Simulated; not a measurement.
This is a relaxation of cell and atoms with a plane-wave code on Ba2HfO4 on the sites of Cu2WS4 (No. 111); the level of theory is r2SCAN+rVV10. The starting cell comes from a relaxation with PBEsol.

```yaml
crystal:
  lattice:
    - [6.6580621804, 0.0, 0.0]
    - [0.0, 6.6580621804, 0.0]
    - [0.0, 0.0, 3.6302820931]
  atoms:
    - { symbol: Ba, position: [0.0, 0.5, 0.0] }
    - { symbol: Ba, position: [0.5, 0.0, 0.0] }
    - { symbol: Hf, position: [0.0, 0.0, 0.0] }
    - { symbol: O, position: [0.1873923445, 0.8126076555, 0.243452955] }
    - { symbol: O, position: [0.8126076555, 0.8126076555, 0.756547045] }
    - { symbol: O, position: [0.1873923445, 0.1873923445, 0.756547045] }
    - { symbol: O, position: [0.8126076555, 0.1873923445, 0.243452955] }
kpoints:
  mp_grid: { grid: [4, 4, 6] }
hamiltonian:
  xc: r2scan
  dispersion: rvv10
scf:
  occupations: { method: fermi_dirac, width: 0.03 }
relax:
  f_tol: 0.01
  cell: {}
  max_steps: 120
```

The trajectory has 7 recorded frames, each with positions in Å and forces in eV/Å. The last, and any step after a large change of cell, is solved on a basis re-selected at its cell; pressure is positive in compression.

Step 1: energy 0.0 meV/atom from step 1, largest force component 0.118 eV/Å, pressure +0.53 GPa
```xyz
7
Lattice="6.6581 0.0000 0.0000 0.0000 6.6581 0.0000 0.0000 0.0000 3.6303" Properties=species:S:1:pos:R:3:forces:R:3 pbc="T T T"
Ba    0.0000    3.3290    0.0000    0.0000    0.0000    0.0000
Ba    3.3290    0.0000    0.0000    0.0000    0.0000    0.0000
Hf    0.0000    0.0000    0.0000    0.0000    0.0000    0.0000
O     1.2477    5.4104    0.8838   -0.0434    0.0434    0.1178
O     5.4104    5.4104    2.7465    0.0434    0.0434   -0.1178
O     1.2477    1.2477    2.7465   -0.0434   -0.0434   -0.1178
O     5.4104    1.2477    0.8838    0.0434   -0.0434    0.1178
```

Step 2 (rejected): energy +3.0 meV/atom from step 1, largest force component 0.227 eV/Å, pressure -1.15 GPa
```xyz
7
Lattice="6.7521 0.0000 0.0000 0.0000 6.7521 0.0000 0.0000 0.0000 3.5344" Properties=species:S:1:pos:R:3:forces:R:3 pbc="T T T"
Ba    0.0000    3.3761    0.0000    0.0000    0.0000    0.0000
Ba    3.3761    0.0000    0.0000    0.0000    0.0000    0.0000
Hf    0.0000    0.0000    0.0000    0.0000    0.0000    0.0000
O     1.2380    5.5141    0.9101    0.2271   -0.2271   -0.0322
O     5.5141    5.5141    2.6243   -0.2271   -0.2271    0.0322
O     1.2380    1.2380    2.6243    0.2271    0.2271    0.0322
O     5.5141    1.2380    0.9101   -0.2271    0.2271   -0.0322
```

Step 3: energy -2.5 meV/atom from step 1, largest force component 0.006 eV/Å, pressure -0.13 GPa
```xyz
7
Lattice="6.6776 0.0000 0.0000 0.0000 6.6776 0.0000 0.0000 0.0000 3.5835" Properties=species:S:1:pos:R:3:forces:R:3 pbc="T T T"
Ba    0.0000    3.3388    0.0000    0.0000    0.0000    0.0000
Ba    3.3388    0.0000    0.0000    0.0000    0.0000    0.0000
Hf    0.0000    0.0000    0.0000    0.0000    0.0000    0.0000
O     1.2436    5.4340    0.9026    0.0062   -0.0062    0.0016
O     5.4340    5.4340    2.6809   -0.0062   -0.0062   -0.0016
O     1.2436    1.2436    2.6809    0.0062    0.0062   -0.0016
O     5.4340    1.2436    0.9026   -0.0062    0.0062    0.0016
```

Step 4: energy -3.0 meV/atom from step 1, largest force component 0.024 eV/Å, pressure -0.05 GPa
```xyz
7
Lattice="6.6800 0.0000 0.0000 0.0000 6.6800 0.0000 0.0000 0.0000 3.5311" Properties=species:S:1:pos:R:3:forces:R:3 pbc="T T T"
Ba    0.0000    3.3400    0.0000    0.0000    0.0000    0.0000
Ba    3.3400    0.0000    0.0000    0.0000    0.0000    0.0000
Hf    0.0000    0.0000    0.0000    0.0000    0.0000    0.0000
O     1.2448    5.4352    0.9021    0.0144   -0.0144    0.0241
O     5.4352    5.4352    2.6290   -0.0144   -0.0144   -0.0241
O     1.2448    1.2448    2.6290    0.0144    0.0144   -0.0241
O     5.4352    1.2448    0.9021   -0.0144    0.0144    0.0241
```

Step 5: energy -3.1 meV/atom from step 1, largest force component 0.013 eV/Å, pressure -0.03 GPa
```xyz
7
Lattice="6.6703 0.0000 0.0000 0.0000 6.6703 0.0000 0.0000 0.0000 3.5303" Properties=species:S:1:pos:R:3:forces:R:3 pbc="T T T"
Ba    0.0000    3.3352    0.0000    0.0000    0.0000    0.0000
Ba    3.3352    0.0000    0.0000    0.0000    0.0000    0.0000
Hf    0.0000    0.0000    0.0000    0.0000    0.0000    0.0000
O     1.2437    5.4266    0.9086   -0.0053    0.0053   -0.0131
O     5.4266    5.4266    2.6217    0.0053    0.0053    0.0131
O     1.2437    1.2437    2.6217   -0.0053   -0.0053    0.0131
O     5.4266    1.2437    0.9086    0.0053   -0.0053   -0.0131
```

Step 6: energy -3.1 meV/atom from step 1, largest force component 0.000 eV/Å, pressure 0.00 GPa
```xyz
7
Lattice="6.6716 0.0000 0.0000 0.0000 6.6716 0.0000 0.0000 0.0000 3.5316" Properties=species:S:1:pos:R:3:forces:R:3 pbc="T T T"
Ba    0.0000    3.3358    0.0000    0.0000    0.0000    0.0000
Ba    3.3358    0.0000    0.0000    0.0000    0.0000    0.0000
Hf    0.0000    0.0000    0.0000    0.0000    0.0000    0.0000
O     1.2439    5.4277    0.9067    0.0001   -0.0001   -0.0004
O     5.4277    5.4277    2.6249   -0.0001   -0.0001    0.0004
O     1.2439    1.2439    2.6249    0.0001    0.0001    0.0004
O     5.4277    1.2439    0.9067   -0.0001    0.0001   -0.0004
```

Step 7: energy -2.9 meV/atom from step 1, largest force component 0.000 eV/Å, pressure 0.00 GPa
```xyz
7
Lattice="6.6716 0.0000 0.0000 0.0000 6.6716 0.0000 0.0000 0.0000 3.5316" Properties=species:S:1:pos:R:3:forces:R:3 pbc="T T T"
Ba    0.0000    3.3358    0.0000    0.0000    0.0000    0.0000
Ba    3.3358    0.0000    0.0000    0.0000    0.0000    0.0000
Hf    0.0000    0.0000    0.0000    0.0000    0.0000    0.0000
O     1.2439    5.4277    0.9067    0.0002   -0.0002   -0.0003
O     5.4277    5.4277    2.6249   -0.0002   -0.0002    0.0003
O     1.2439    1.2439    2.6249    0.0002    0.0002    0.0003
O     5.4277    1.2439    0.9067   -0.0002    0.0002   -0.0003
```

The walk took 6 steps and changed the volume by -2.3 %. The last SCF, on a fresh basis, lies 2.9 meV an atom below the first. At the end: it is tetragonal, P-42m (No. 111); conventional cell a = 6.672 Å, c = 3.532 Å, 22.46 Å³ an atom. Ba has 4 O at 2.60 Å; Hf has 4 O at 1.98 Å; O has 1 Hf at 1.98 Å and 2 Ba at 2.60 Å.

Command: `dft run input.yaml --threads 4 --pin off --max-ram 4608MiB --backend cpu --events-out ev --progress --plain --runs-dir out`. It took 2.3 min on 4 threads of Arm Neoverse N1, with other jobs on the host; peak host memory 0.98 GiB.

No spin polarisation and no zero-point or thermal motion; the cell was built from a prototype and may be hypothetical.
